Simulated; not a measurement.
Rocksalt LiBr, relaxed with r2SCAN in a plane-wave code. It is cubic, Fm-3m (No. 225); a = 5.479 Å in the conventional setting, 20.56 Å³ an atom. Around Li lie 6 Br at 2.74 Å; around Br lie 6 Li at 2.74 Å.

The axes x, y and z are those of this cell:
```
Li Br
1.0
     0.00000    2.73957    2.73957
     2.73957    0.00000    2.73957
     2.73957    2.73957    0.00000
Li Br
1 1
Direct
  0.00000 0.00000 0.00000
  0.50000 0.50000 0.50000
```

Unstrained: PBE gives an indirect gap of 4.985 eV, from Γ–K (0.22 of the way from Γ) to Γ; the least direct gap is 4.991 eV at Γ. Least and direct gap differ so little that the kind isn't settled. The r2SCAN gap is indirect, 5.877 eV (Γ–K (0.22 of the way from Γ) to Γ), below the direct gap of 5.879 eV at Γ. Least and direct gap differ so little that the kind isn't settled. The HSE06 gap is indirect, 6.209 eV (Γ–K (0.22 of the way from Γ) to Γ), below the direct gap of 6.213 eV at Γ. Least and direct gap differ so little that the kind isn't settled. Meshes: PBE 8×8×8, r2SCAN 8×8×8, HSE06 6×6×6. Strains are changes of length per length, and xy shears are angles. After each strain the atoms were relaxed again with r2SCAN within the symmetry that the strain leaves, so tilts or polar shifts that break it weren't tested; points keep the names that they have in the unstrained zone. Spin-unpolarised throughout; all numbers are computed.

Problem. Apply isotropic +4.0 % on every length. How far does the gap move, against the unstrained cell?

Solution. PBE: the gap goes from 4.985 to 4.516 eV (-0.469 eV); the edges go from Γ–K (0.22) → Γ to Γ–K (0.21) → Γ. r2SCAN: the gap goes from 5.877 to 5.354 eV (-0.523 eV); the edges go from Γ–K (0.22) → Γ to Γ–K (0.21) → Γ. HSE06: the gap goes from 6.209 to 5.705 eV (-0.504 eV); the edges go from Γ–K (0.22) → Γ to Γ–K (0.21) → Γ. The r2SCAN energy rises by 22.3 meV an atom.

Problem. Estimate what xy shear, engineering strain (angle) -4.0 % does to the gap.

Solution. PBE: the gap goes from 4.985 to 4.853 eV (-0.132 eV); the edges go from Γ–K (0.22) → Γ to Γ–K (0.15) → Γ. r2SCAN: the gap goes from 5.877 to 5.736 eV (-0.141 eV); least and direct gap lie within 0.04 eV, so its kind isn't settled. HSE06: the gap goes from 6.209 to 6.070 eV (-0.139 eV); least and direct gap lie within 0.04 eV, so its kind isn't settled. The r2SCAN energy rises by 2.2 meV an atom.

Problem. Apply epitaxial +2.5 % in the plane normal to [111], free normal strain -1.25 %. How far does the gap move, against the unstrained cell?

Solution. PBE: the gap goes from 4.985 to 4.681 eV (-0.304 eV); least and direct gap lie within 0.04 eV, so its kind isn't settled. r2SCAN: the gap goes from 5.877 to 5.546 eV (-0.331 eV); least and direct gap lie within 0.04 eV, so its kind isn't settled. HSE06: the gap goes from 6.209 to 5.886 eV (-0.323 eV); least and direct gap lie within 0.04 eV, so its kind isn't settled. The r2SCAN energy rises by 4.7 meV an atom.

Problem. Apply isotropic +1.0 % on every length. How far does the gap move, against the unstrained cell?

Solution. PBE: the gap goes from 4.985 to 4.857 eV (-0.128 eV). r2SCAN: the gap goes from 5.877 to 5.735 eV (-0.142 eV). HSE06: the gap goes from 6.209 to 6.072 eV (-0.137 eV). The r2SCAN energy rises by 1.5 meV an atom.

Problem. Apply uniaxial +1.5 % along z, other directions held. How far does the gap move, against the unstrained cell?

Solution. PBE: the gap goes from 4.985 to 4.899 eV (-0.086 eV); least and direct gap lie within 0.04 eV, so its kind isn't settled. r2SCAN: the gap goes from 5.877 to 5.780 eV (-0.097 eV); least and direct gap lie within 0.04 eV, so its kind isn't settled. HSE06: the gap goes from 6.209 to 6.115 eV (-0.094 eV); least and direct gap lie within 0.04 eV, so its kind isn't settled. The r2SCAN energy rises by 0.6 meV an atom.

Spin-orbit coupling is left out.

Where an edge lies off the special points, it is a point of the mesh or the k point where a search put PBE's edge or least direct gap, reused for the other functionals, whose own edges may lie a little apart.

The meshes of the hybrids are coarse, so their gaps aren't converged to the digits shown.

Wall times with 2 atoms in the input: PBE single point (6 runs), 0.58 to 1 s each; r2SCAN single point (6 runs), 1.1 to 2.1 s each; HSE06 single point (6 runs), 21 to 26 s each. They ran on 4 threads of Intel Xeon Platinum 8259CL (Skylake/Cascade Lake). Launch command: `dft run input.yaml --threads 4 --pin off --max-ram 4608MiB --backend cpu --events-out ev --progress --plain --runs-dir out`. This isn't a like-for-like benchmark. The hosts were shared with other jobs. The program was a development build.
